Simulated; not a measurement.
Method: DFT PBE, scalar-relativistic, plane waves, PAW. All cells share a 420 eV cutoff and Γ-centred k meshes spaced about 0.3 Å⁻¹ or finer (0.25 for metals, 2π included). No spin polarisation.

This relaxed AlBSb3P2 cell comes from a structure search over trial cells.

```
CELL_PARAMETERS angstrom
3.39522 0.00000 0.00000
0.00000 3.44018 0.00000
0.00000 0.00000 13.52810
ATOMIC_POSITIONS crystal
Al 0.00000 0.00000 0.01520
B 0.50000 0.50000 0.21286
Sb 0.00000 0.00000 0.43623
Sb 0.50000 0.50000 0.61311
Sb 0.00000 0.50000 0.85873
P 0.00000 0.50000 0.29374
P 0.50000 0.00000 0.13213
```

Wave vectors count in units of this cell's reciprocal vectors.

Question: Is it a true minimum?

Answer: No. The phonons at Γ go imaginary, to 40i cm⁻¹ at q = (0.00, 0.00, 0.00). (Phonon run: 10×10×4 k mesh, Gaussian smearing of 0.10 eV.) With atoms moved at random and symmetry off, it falls by 35 meV/atom into Amm2 (No. 38). Conventional cell: a = 3.339 Å, b = 3.445 Å, c = 27.206 Å. Al has 2 P at 2.31 Å and 2 Sb at 2.74 Å; B is surrounded by 4 P at 2.00–2.04 Å; Sb on its first site is surrounded by 2 P at 2.58 Å and 4 Sb at 3.24–3.34 Å; around P on its first site lie 2 B at 2.00 Å and 2 Sb at 2.58 Å; 3 more sites not described.

```
Al B Sb P
1.0
     3.33920    0.00000    0.00000
     0.00000    1.72261   13.60285
     0.00000   -1.72261   13.60285
Al B Sb P
1 1 3 2
Direct
  0.50000 0.11619 0.11619
  0.00000 0.71506 0.71506
  0.50000 0.32583 0.32583
  0.50000 0.92653 0.92653
  0.50000 0.53807 0.53807
  0.50000 0.75534 0.75534
  0.00000 0.17505 0.17505
```

No dispersion correction is applied, so the spacing and binding between layers, chains or molecules are poorly described. Spin–orbit coupling, which can matter for Sb, is left out. An odd number of electrons in the primitive cell allows no gap without spin; a larger cell or a magnetic state could open one. Phonons of metals hang on the k mesh and the smearing.

Wall time of the runs, where recorded: PBE cell relaxation (2 runs, 7 atoms), 4.2 to 7.1 min each on 1 to 4 threads; PBE phonon run, 7.5 min on 3 threads. They ran on Intel Xeon Platinum 8488C (Sapphire Rapids). Launch command of the longest: `dft run input.yaml --threads 3 --pin off --max-ram 7680MiB --backend cpu --events-out ev --progress --plain --runs-dir out`. Each time covers all that its run computed. The hosts were shared, so the times are rough. The program was a development build.
